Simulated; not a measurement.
The calculation used DFT PBE, scalar-relativistic, plane waves, PAW, and for the lanthanide a 4f-in-core norm-conserving potential. All cells share a 770 eV cutoff and Γ-centred k meshes spaced at most about 0.3 Å⁻¹ (about 0.25 or finer for metals, 2π included). No spin polarisation.

Each guess is relaxed in cell and atoms at zero pressure, on a coarse mesh first where it starts far from rest and then on a converged one. The steps can't lower the symmetry of the start, but it can rise. Energies are static (0 K, no zero-point motion).

Two unrelaxed guesses for Er4Se:

A.

```yaml
crystal:
  lattice:
    - [3.09957, 1.78954, 4.50766]
    - [-3.09957, 1.78954, 4.50766]
    - [0.00000, -3.57908, 4.50766]
  atoms:
    - { symbol: Er, position: [0.50000, 0.50000, 0.00000] }
    - { symbol: Er, position: [0.00000, 0.50000, 0.50000] }
    - { symbol: Er, position: [0.50000, 0.00000, 0.50000] }
    - { symbol: Er, position: [0.50000, 0.50000, 0.50000] }
    - { symbol: Se, position: [0.00000, 0.00000, 0.00000] }
```

B.

```yaml
crystal:
  lattice:
    - [4.90304, 0.00000, 0.00000]
    - [0.00000, 4.90304, 0.00000]
    - [0.00000, 0.00000, 4.90304]
  atoms:
    - { symbol: Er, position: [0.50000, 0.50000, 0.50000] }
    - { symbol: Er, position: [0.00000, 0.50000, 0.50000] }
    - { symbol: Er, position: [0.50000, 0.00000, 0.50000] }
    - { symbol: Er, position: [0.50000, 0.50000, 0.00000] }
    - { symbol: Se, position: [0.00000, 0.00000, 0.00000] }
```

Question: Where do they end, and which end is lower?

Answer: A ends lower, by 0.36 eV/atom. A: R-3m at 30.0 Å³/atom → R-3m at 39.3 Å³/atom; B: Pm-3m at 23.6 Å³/atom → Pm-3m at 33.6 Å³/atom. Counting Er atoms around Se (those within 1.25 times the shortest such distance or 1.15 times the sum of covalent radii, 1.27 where that leaves under three; a plus sign parts nearer from farther groups; the shortest distance is added where it exceeds 1.18 times the sum of covalent radii), the end of A has Se 6 and the end of B has Se 12+8 from 3.9 Å. End of A. Conventional cell: a = 6.203 Å, c = 17.693 Å. Around Er on a site of symmetry 2/m lie 4 Er at 3.10 Å, 2 Se at 3.10 Å and 2 Er at 3.45 Å; Er on a site of symmetry -3m has 6 Er at 3.45 Å; Se has 6 Er at 3.10 Å. End of B. Conventional cell: a = 5.517 Å. Er on a site of symmetry m-3m has 6 Er at 2.76 Å; around Er on a site of symmetry 4/mmm lie 2 Er at 2.76 Å, 4 Se at 3.90 Å and 8 Er at 3.90 Å; Se has 12 Er at 3.90 Å and 8 Er at 4.78 Å.

Ends held by symmetry can be saddle points. Neither end is the lowest form computed: that has space group P4/mmm (No. 123) and lies 0.82 eV/atom below the better end. Even the lowest of the cells shown lies +0.41 eV/atom against the elements. Some candidate types were left out of the draw beforehand, so a known form may be missing.

The lanthanide is trivalent by construction, without f bands, f moments or other valences. The reference runs of the other elements, and any phases without the lanthanide, used 420 eV, which shifts energies against them by under 10 meV/atom. The lanthanide's reference is the lowest of its hcp, dhcp and fcc cells.
